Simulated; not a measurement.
An input:

```yaml
crystal:
  lattice:
    - [-1.7540139848, 1.7540139848, 1.7540139848]
    - [1.7540139848, -1.7540139848, 1.7540139848]
    - [1.7540139848, 1.7540139848, -1.7540139848]
  atoms:
    - { symbol: Cd, position: [0.0, 0.0, 0.0] }
hamiltonian:
  xc: lda
  pseudopotentials:
    kind: paw
    paw:
      Cd: "pseudopotentials/Cd.paw"
basis:
  ecutwfc: 420
  fft_grid_basis: typed
kpoints:
  mp_grid: { grid: [13, 13, 13], shift: [0, 0, 0] }
magnetization:
  spin_polarized: false
scf:
  occupations: { method: fermi_dirac, width: 0.1 }
relax:
  max_steps: 60
  f_tol: 0.01
  cell: {}
```

and its output:

```
Warning: the record states the generating functional pbe (its physics header spells it `PBE`), which answers neither for hamiltonian.xc's functional nor for the lda family's — results may be inconsistent (PPs are generated against a specific XC)
Engine: dft, x86_64-unknown-linux-gnu
Pseudopotentials: kind: paw
Pseudopotential: Cd, paw, valence charge 20, recommended cutoff 420 eV (normal) 
Functional definition: SPW92
  exchange = slater_x
  correlation = pw_c
Crystal: 1 atoms, lattice volume = 21.585 Å³
Basis set: ecut = 420 eV, 429 PW (Γ)
Bands: 14, of which v1, the nominal top of the filled ones, is band 10 counted from 1 (9 counted from 0)
Symmetry: 48 space group operations
Space group: Im-3m (ITA 229), of the structure as read, at distance tolerance 2.8e-5 Å
k-points: 84 of 2197
Non-local potential: Cd, projectors of the file, l = 0: 3, l = 1: 2, l = 2: 2, l = 3: 1
PAW form: soft (Blöchl's): semilocal exchange-correlation on the pseudo side does not see the compensation charge
PAW frozen core: Cd, regenerated for the run's functional, and the local potential with it (the file was generated under x = pbe(κ = 0.804, μ = 0.2195149727645171), c = pbe(β = 0.06672455060314922))
PAW one-centre angular grid: Cd, 590 points (default); XC on 64 Gauss nodes
Initial density: superposition of atomic densities (neutral atoms: chi_scale 0, normalization atom), corrected by the library's trained network
Initial wavefunctions: pseudopotential atomic-orbital guess
Functional: x = slater, c = lda
SCF iter   1: F=—  HF=-8117.798681 eV  |F-HF|=—  |Δ(HF+E_count)|=         —  Δρ=9.64e-3  dr2=1.32e-2  ethr=1.77e-3  ⟨swp⟩=5.0  Hψ=5896  notcnv=0
SCF iter   2: F=—  HF=-8117.794670 eV  |F-HF|=—  |Δ(HF+E_count)|=   4.01e-3  Δρ=3.17e-3  dr2=1.12e-3  ethr=6.58e-5  ⟨swp⟩=2.3  Hψ=2557  notcnv=0
SCF iter   3: F=—  HF=-8117.794405 eV  |F-HF|=—  |Δ(HF+E_count)|=   2.65e-4  Δρ=1.05e-3  dr2=6.76e-5  ethr=5.60e-6  ⟨swp⟩=2.0  Hψ=1567  notcnv=0
SCF iter   4: F=—  HF=-8117.794414 eV  |F-HF|=—  |Δ(HF+E_count)|=   9.20e-6  Δρ=1.05e-4  dr2=2.37e-6  ethr=3.38e-7  ⟨swp⟩=2.0  Hψ=1909  notcnv=0
SCF iter   5: F=—  HF=-8117.794414 eV  |F-HF|=—  |Δ(HF+E_count)|=   8.84e-9  Δρ=2.84e-5  dr2=1.11e-7  ethr=1.19e-8  ⟨swp⟩=2.3  Hψ=1656  notcnv=0
SCF iter   6: F=-8117.794414 eV  HF=-8117.794414 eV  |F-HF|=1.24e-10  |Δ(HF+E_count)|=   5.41e-9  Δρ=2.91e-6  dr2=7.14e-10  ethr=5.00e-10  ⟨swp⟩=3.0  Hψ=3200  notcnv=0
SCF 1 converged in 6 iterations: F = -8117.794414 eV  dr2 = 7.14e-10
relax step   1: F+E_penalty+E_count = -8117.79441388 eV  Δ(F+E_penalty+E_count) = +0.000e0 eV  max|allowed force component| = 0.000e0 eV/Å  Δτ_max = 0.0000 Å  P = -3.259 GPa  Ω = 21.585 Å³  (6 SCF iters, dr2 threshold 1.00e-7 eV, accepted)
Crystal: 1 atoms, lattice volume = 20.187 Å³
...
SCF 4 converged in 4 iterations: F = -8117.808372 eV  dr2 = 5.15e-10
relax step   4: F+E_penalty+E_count = -8117.80837201 eV  Δ(F+E_penalty+E_count) = -7.372e-6 eV  max|allowed force component| = 0.000e0 eV/Å  Δτ_max = 0.0000 Å  P = -0.001 GPa  Ω = 20.322 Å³  energy of the carried Pulay correction = +2.103e-4 eV  (4 SCF iters, dr2 threshold 1.00e-8 eV, accepted)
Initial wavefunctions: pseudopotential atomic-orbital guess (no wavefunctions were taken with the density)
iter 1 solved again at ethr=2.14e-9 eV; its pass at ethr=3.10e-3 eV (dr2=4.28e-7 eV) is discarded
SCF iter   1: F=—  HF=-8117.808134 eV  |F-HF|=—  |Δ(HF+E_count)|=         —  Δρ=1.12e-4  dr2=4.37e-7  ethr=2.14e-9  ⟨swp⟩=3.3  Hψ=9362  notcnv=0
SCF iter   2: F=—  HF=-8117.808134 eV  |F-HF|=—  |Δ(HF+E_count)|=   1.95e-7  Δρ=5.33e-5  dr2=1.09e-7  ethr=2.14e-9  ⟨swp⟩=2.0  Hψ=1853  notcnv=0
SCF iter   3: F=—  HF=-8117.808134 eV  |F-HF|=—  |Δ(HF+E_count)|=   1.62e-8  Δρ=1.42e-5  dr2=1.23e-8  ethr=5.43e-10  ⟨swp⟩=1.0  Hψ=1184  notcnv=0
SCF iter   4: F=—  HF=-8117.808134 eV  |F-HF|=—  |Δ(HF+E_count)|=   3.31e-9  Δρ=1.40e-6  dr2=1.66e-10  ethr=6.14e-11  ⟨swp⟩=2.4  Hψ=1642  notcnv=0
SCF iter   5: F=-8117.808134 eV  HF=-8117.808134 eV  |F-HF|=9.09e-13  |Δ(HF+E_count)|=  7.73e-11  Δρ=1.55e-7  dr2=5.56e-12  ethr=1.00e-12  ⟨swp⟩=3.4  Hψ=4587  notcnv=0
SCF 5 converged in 5 iterations: F = -8117.808134 eV  dr2 = 5.56e-12
relax step   5: F+E_penalty+E_count = -8117.80813401 eV  Δ(F+E_penalty+E_count) = +2.380e-4 eV  max|allowed force component| = 0.000e0 eV/Å  Δτ_max = 0.0000 Å  P = +0.004 GPa  Ω = 20.322 Å³  stress off target by 4.18e-3 GPa  SCF on the basis re-selected at this cell (its energy is not comparable with the rows above)  (5 SCF iters)
basis re-selected at this cell: Δ(F+E_penalty+E_count) = +2.380e-4 eV, ΔP = +0.005 GPa vs the last step (what re-selecting the basis moved, of the pressure what is left beyond the Pulay correction that the steps carried, after the strain that the cell walked since its last selection, with what the two solves' SCF thresholds leave and, on support functions, any second-order correction that the steps lacked; it is no measure of the basis error at this ecutwfc). The dense FFT grid was sized anew with the basis: this SCF ran on 20×20×20 points, the steps before it on 24×24×24, so part of this shift can come from that change (see relax.cell in the input reference). This SCF's stress stands 4.18e-3 GPa from its target on what of the cell is left free (relax.cell.stress_tol is 5.00e-2 GPa) and its largest allowed force component is 0.00e0 eV/Å (relax.f_tol is 1.00e-2 eV/Å): within both
SCF converged after 5 iterations
Free energy (F): -8117.808134 eV
Harris-Foulkes:  -8117.808134 eV  (|F-HF|=9.09e-13)
Internal energy: -8117.796164 eV  (E = F + TS)
E sigma→0 (E₀):  -8117.802149 eV
Entropy (-TS):   -0.011970 eV (-11.970 meV/atom)
Fermi energy:    15.571086 eV
--- Per-component energies (eV) ---
  E_band       = -378.287859
  E_kinetic    = 505.913539
  E_local      = -2824.534944  (includes V_loc(G=0)·N_el)
  E_nonlocal   = 39.419766
  E_hartree    = 1331.425424
  E_xc         = -176.350066
  E_vxc        = -222.472690  (∫ρ·V_xc dr)
  E_paw        = -3946.126612  (= ΣΔE_a)
  E_vpaw       = -539.464515  (= ΣTr[D̂ρ^β])
  E_aug_tail   = 0.000011  (compensation charges beyond the density's cutoff)
  E_ewald      = -3048.309851
  E_core_change = 0.766569  (= ΣΔE_core)
  E_smearing   = -0.011970  (= −TS)
  E_closure    = 0.000000  (closes the sum)
  Σ components = -8117.808134   (vs F -8117.808134, Δ=0.00e0)
--- Forces (eV/Å), atoms counted from 1 ---
  atom   1  Cd    -0.00000000     0.00000000     0.00000000
  max |Σ_I F_I| component: 9.04e-31 eV/Å
--- Stress (GPa, compression-positive) ---
        0.004181       0.000000      -0.000000
        0.000000       0.004181      -0.000000
       -0.000000      -0.000000       0.004181
  P = ⅓ Tr σ = 0.0042 GPa (0.042 kbar)
--- Relaxed structure (4 steps of the walk, 4 accepted, 1 SCFs on fresh bases) ---
  F+E_penalty+E_count = -8117.80813401 eV   max|allowed force component| = 0.000e0 eV/Å   (the final SCF, on the basis selected at the relaxed cell)
  cell:  # Å, volume = 20.3221 Å³
    - [-1.7191058011191098, 1.7191058011191098, 1.7191058011191098]
    - [1.7191058011191098, -1.7191058011191098, 1.7191058011191098]
    - [1.7191058011191098, 1.7191058011191098, -1.7191058011191098]
  atoms:
    - { symbol: Cd, position: [0.0, 0.0, 0.0] }
```

Run time: the run behind this needed 3.7 s (wall time) on 2 threads of AMD EPYC 7R13 (Zen 3). The host was shared with other jobs. The program was a development build.
